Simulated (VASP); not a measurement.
# SnH₂O₂: constrained RPA: how the levels kept from screening move one pair's Coulomb integrals

SnH₂O₂, molecule in box, 5 atoms in the cell. PBE, constrained RPA for the effective Coulomb interaction; PAW potentials O_GW, Sn_d_GW, H_GW (PBE set).

Room added around the molecule (Å): 8; Target states: HOMO and LUMO; Empty bands asked for: 320; Cutoff of the response function (eV): 80.

## Input

INCAR.step1:
```
  ENCUT = 420
  PREC = Accurate
  ISMEAR = -1
  SIGMA = 0.02
  LASPH = True
  EDIFF = 1E-7
  GGA = PE
  ALGO = Normal
  NELM = 150
  LWAVE = True
  LCHARG = False
```

INCAR.step2, as INCAR.step1 but for:
```
- NELM = 150
+ NELM = 40
+ NELMIN = 12
+ NBANDS = 334
+ LOPTICS = True
```

INCAR.step3:
```
  ENCUT = 420
  PREC = Accurate
  ISMEAR = -1
  SIGMA = 0.02
  LASPH = True
  GGA = PE
  ALGO = CRPA
  NBANDS = 336
  ENCUTGW = 80
  PRECFOCK = Fast
  LOCALIZED_BASIS = BLOCH
  LWAVE = False
  LCHARG = False
  NTARGET_STATES = 14 15
```

INCAR.step4, as INCAR.step3 but for:
```
+ NCRPA_BANDS = 14 15
```

INCAR.step5 to INCAR.step6 change the same tag again: NCRPA_BANDS = 13 14 15 16, 12 13 14 15 16 17.

KPOINTS:
```
k-points
0
Gamma
  1 1 1
```

POSCAR:
```
SnH2O2
1.0
   11.4600000000      0.0000000000      0.0000000000
    0.0000000000      9.6400000000      0.0000000000
    0.0000000000      0.0000000000      9.6300000000
O Sn H
2 1 2
Direct
    0.4289179700      0.5313485500      0.4378452800
    0.6510907500      0.5132054000      0.5676376000
    0.5013961600      0.4149896300      0.5847507800
    0.3489092500      0.5123236500      0.4152492200
    0.6480715500      0.5850103700      0.4981256500
```

Commands (each step's output is kept before the next begins):
```
cat potpaw_PBE.64/O_GW/POTCAR potpaw_PBE.64/Sn_d_GW/POTCAR potpaw_PBE.64/H_GW/POTCAR > POTCAR
cp INCAR.step1 INCAR
mpirun -np 4 vasp_std > vasp.out
cp INCAR.step2 INCAR
mpirun -np 4 vasp_std > vasp.out
cp INCAR.step3 INCAR
mpirun -np 4 vasp_std > vasp.out
rm WFULL*.tmp
cp INCAR.step4 INCAR
mpirun -np 4 vasp_std > vasp.out
rm WFULL*.tmp
cp INCAR.step5 INCAR
mpirun -np 4 vasp_std > vasp.out
rm WFULL*.tmp
cp INCAR.step6 INCAR
mpirun -np 4 vasp_std > vasp.out
```

## Result

- Smallest screened Coulomb mean in the table (eV): 6.68
- Largest (eV): 6.84

The same integrals with different levels kept from screening:

| Transitions left out of the screening | Number of target states | Screened Coulomb mean (eV) | Screened exchange between states (eV) | Bare exchange between states (eV) |
|---|---|---|---|---|
| nothing | 2 | 6.68 | 0.31 | 0.72 |
| HOMO and LUMO (bands 14 to 15) | 2 | 6.69 | 0.42 | 0.72 |
| HOMO-1 to LUMO+1 (bands 13 to 16) | 2 | 6.73 | 0.42 | 0.72 |
| HOMO-2 to LUMO+2 (bands 12 to 17) | 2 | 6.84 | 0.43 | 0.72 |

Target levels:

| Band | Energy (eV) | Occupation |
|---|---|---|
| 14 | -6.01 | 1.00 |
| 15 | -2.30 | 0.00 |

VASP 6.6.1 took 153 s on 4 cores (AMD EPYC 7R43 (Zen 3)), a shared host.
